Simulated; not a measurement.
CsCl (CsCl type), relaxed with r2SCAN. Space group Pm-3m (No. 221), cubic; a = 4.141 Å in the conventional setting, 35.50 Å³ an atom. Around Cs lie 8 Cl at 3.59 Å; around Cl lie 8 Cs at 3.59 Å.

The axes x, y and z are those of this cell:
```yaml
crystal:
  lattice:
    - [4.14068, 0.00000, 0.00000]
    - [0.00000, 4.14068, 0.00000]
    - [0.00000, 0.00000, 4.14068]
  atoms:
    - { symbol: Cs, position: [0.00000, 0.00000, 0.00000] }
    - { symbol: Cl, position: [0.50000, 0.50000, 0.50000] }
```

Unstrained: The PBE gap is direct at Γ: 5.214 eV. r2SCAN gives a direct gap of 5.913 eV at Γ. With HSE06 the gap is 6.527 eV and direct, at Γ. Meshes: PBE 6×6×6, r2SCAN 6×6×6, HSE06 4×4×4. Strains are changes of length per length. After each strain the atoms were relaxed again with r2SCAN in this cell and within any symmetry left, so distortions that break it or need a larger cell weren't tested; points keep the names that they have in the unstrained zone. Calculated for a static, non-magnetic cell.

(1) Apply uniaxial +2.13 % along x, other directions held. How far does the gap move, against the unstrained cell?

(2) One strain changed the r2SCAN stress by xx -1.78, yy -1.78, zz -0.53 GPa (compression positive) and the gap by -0.527 eV (PBE), -0.482 eV (r2SCAN), -0.559 eV (HSE06). Which kind of strain was it, and roughly how large?

(3) Estimate what epitaxial +2.93 % in the xy plane, free normal strain -1.20 % does to the gap.

Answers

(1) PBE: the gap goes from 5.214 to 5.089 eV (-0.125 eV); with r2SCAN the top three valence levels at Γ, degenerate before, become 2+1 from the top over 62 meV. r2SCAN: the gap goes from 5.913 to 5.835 eV (-0.078 eV). HSE06: the gap goes from 6.527 to 6.394 eV (-0.133 eV). The r2SCAN energy rises by 1.8 meV an atom.

(2) Biaxial +4.9 % in x and y, z held. The pattern of the stress gives the kind; the size needs the stiffness, so it is an estimate.

(3) PBE: the gap goes from 5.214 to 4.906 eV (-0.308 eV); with r2SCAN the top three valence levels at Γ, degenerate before, become 1+2 from the top over 128 meV. r2SCAN: the gap goes from 5.913 to 5.663 eV (-0.250 eV). HSE06: the gap goes from 6.527 to 6.202 eV (-0.325 eV). The r2SCAN energy rises by 7.6 meV an atom.

The runs are scalar-relativistic, without spin-orbit coupling.

The meshes of the hybrids are coarse, so their gaps aren't converged to the digits shown.

The splittings at Γ are without spin-orbit coupling, which regroups them where it is of like size.

Wall time of the runs with 2 atoms in the input: PBE single point (3 runs), 0.74 to 0.76 s each on 4 threads; PBE band structure, 1.2 s on 2 threads; r2SCAN single point (4 runs), 1.7 to 2 s each on 2 to 4 threads; PBE relaxation, 2.1 s on 2 threads; r2SCAN relaxation, 6.2 s on 2 threads; HSE06 single point (4 runs), 14 to 20 s each on 2 to 4 threads. They ran on Arm Neoverse V2. Launch command of the longest: `dft run input.yaml --threads 2 --pin off --max-ram 2211MiB --backend cpu --events-out ev --progress --plain --runs-dir out`. The times give a sense of scale, and aren't a controlled comparison. The hosts were shared, and the program was a development build.
